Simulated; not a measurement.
**rocksalt-structured AuS**

Level of theory: DFT, r²SCAN, scalar-relativistic, no spin polarisation; plane waves to 500 eV with PAW datasets, Γ-centred 12×12×12 mesh, 0.05 eV Gaussian smearing. The datasets are the program's generated set soft_2.

```xyz
2
Lattice="0.0000 2.6153 2.6153 2.6153 0.0000 2.6153 2.6153 2.6153 0.0000" Properties=species:S:1:pos:R:3 pbc="T T T"
Au    2.6153    2.6153    2.6153
S     0.0000    0.0000    0.0000
```

The structure was built from a prototype; whether the compound forms in it isn't claimed.

Cell and atoms are those of this level's equilibrium.

Path: Γ–X–U | K–Γ–L–W–X, with Γ = (0.000, 0.000, 0.000), X = (0.500, 0.000, 0.500), U = (0.625, 0.250, 0.625), K = (0.375, 0.375, 0.750), L = (0.500, 0.500, 0.500), W = (0.500, 0.250, 0.750) in reciprocal vectors of the calculation's cell.

Levels between -5 and 3 eV from the Fermi level at the path's named points:
```tsv
point	below E_F (eV)	above E_F (eV)
Γ	-4.56 -4.56 -4.56 -4.54 -4.54 -1.95 -1.95 -1.95	1.19
X	-4.15 -3.53 -3.53 -3.41 -3.41 -2.67 -0.29	
U and K	-4.01 -3.66 -3.01 -2.73 -1.07	2.29
L	-3.77 -3.77 -3.14	1.48 1.48
W	-3.53 -3.08 -3.08 -2.96 -2.66
```

(1) By these bands, is it a metal or an insulator, and if it has a gap, where are the band edges on this path?

Answer:

(1) A metal: bands cross the Fermi level.

The calculation's cell holds 25 valence electrons, an odd number. Without magnetic order each band takes two, so one stays part-filled and the crystal must be a metal.

Spin–orbit coupling, which matters for such heavy elements, is left out. Spin polarisation wasn't tried.

The r2SCAN single point behind this (2 atoms in its input) took 16 s of wall time on 2 threads of Arm Neoverse V1, with a peak memory of 0.44 GiB. The command was `dft run input.yaml --threads 2 --pin off --max-ram 2662MiB --backend cpu --events-out ev --progress --plain --runs-dir out`. The host was shared, and the program was a development build.
